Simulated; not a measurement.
All numbers below come from DFT PBE, scalar-relativistic, plane waves, PAW. All cells share a 420 eV cutoff and Γ-centred k meshes spaced about 0.3 Å⁻¹ or finer (0.25 for metals, 2π included). Collinear spin where magnetic atoms keep a moment.

Relaxed structures of Ta4NiO11, with energies over the first row. Coordination counts O atoms around Ni and Ta (those within 1.25 times the shortest such distance or 1.15 times the sum of covalent radii; a plus sign parts nearer from farther groups; the shortest distance is added where it is long for a bond; a slash parts the counts of unlike sites).

| # | form | sites | V (Å³/atom) | coordination | ΔE (meV/atom) | moments |
| --- | --- | --- | --- | --- | --- | --- |
| 1 | Pmmm | Ta 2r, 2q; Ni 1a; O 1e, 2q, 2t, 2r, 1c, 2s, 1b | 12.6 | Ta 6, Ni 4 | 0 | ferromagnetic moments up to 0.7 μB |
| 2 | P-6 | Ta 3j, 1f; Ni 1b; O 6l, 1c, 1a, 3j | 12.8 | Ta 6/6+1, Ni 6 from 2.4 Å | 151 | ferromagnetic moments up to 1.5 μB |

A further structure, relaxed alike (ferromagnetic moments up to 0.6 μB):

```
Ta Ni O
1.0
     1.95495  -14.82973    0.00000
     1.95495   14.82973    0.00000
     0.00000    0.00000    3.88590
Ta Ni O
4 1 11
Cartesian
  1.9550 8.7683 0.0000
  1.9550 -12.5908 0.0000
  1.9550 12.5908 0.0000
  1.9550 -8.7683 0.0000
  1.9550 0.0000 0.0000
  1.9550 10.6812 0.0000
  1.9550 -6.5569 0.0000
  1.9550 1.8850 0.0000
  1.9550 -1.8850 0.0000
  0.0000 0.0000 0.0000
  1.9550 -10.6812 0.0000
  1.9550 6.5569 0.0000
  1.9550 -12.6913 1.9429
  1.9550 12.6913 1.9429
  1.9550 -8.7305 1.9429
  1.9550 8.7305 1.9429
```

Question: Place it among the others.

Answer: It is the lowest, 159 meV/atom below row 1, with space group Cmmm (No. 65) and 14.1 Å³/atom. Counting O atoms around Ni and Ta, this cell has Ta 5+1, Ni 4 and row 1 has Ta 6, Ni 4. Ta on its first site is surrounded by 5 O at 1.91–2.02 Å and 1 O at 2.21 Å; Ta on its second site is surrounded by 5 O at 1.91–1.99 Å, 1 O at 2.24 Å and 2 Ni at 2.97 Å; Ni has 4 O at 1.88–1.95 Å and 4 Ta at 2.97 Å; around O on a site of symmetry m2m lie 2 Ta at 1.91 Å; 5 more sites not described.

These runs have no spin–orbit coupling, which can matter for Ta. In such compounds of Ni a zero gap at this level may well be an artefact, since no Hubbard U is applied. The magnetic state reached may not be the lowest. The further cell has imaginary phonons (to 56i cm⁻¹ on its k mesh, which matters in a metal), so it may be a saddle point. A kick in its own cell came back all the same. Other cells relaxed within their symmetry can be saddle points. Some structure types and database cells were kept out of the candidates from the start, so a known form may be missing.

Wall-clock times, where recorded: PBE cell relaxation (3 runs, 16 atoms), 54 s to 2.6 min each on 5 threads; PBE phonon run, 26 min on 12 threads. They ran on Intel Xeon 6975P-C (Granite Rapids). Launch command of the longest: `dft run input.yaml --threads 12 --pin off --max-ram 43008MiB --backend cpu --events-out ev --progress --plain --runs-dir out`. Each time covers all that its run computed. The hosts were shared, so the times are rough. The program was a development build.
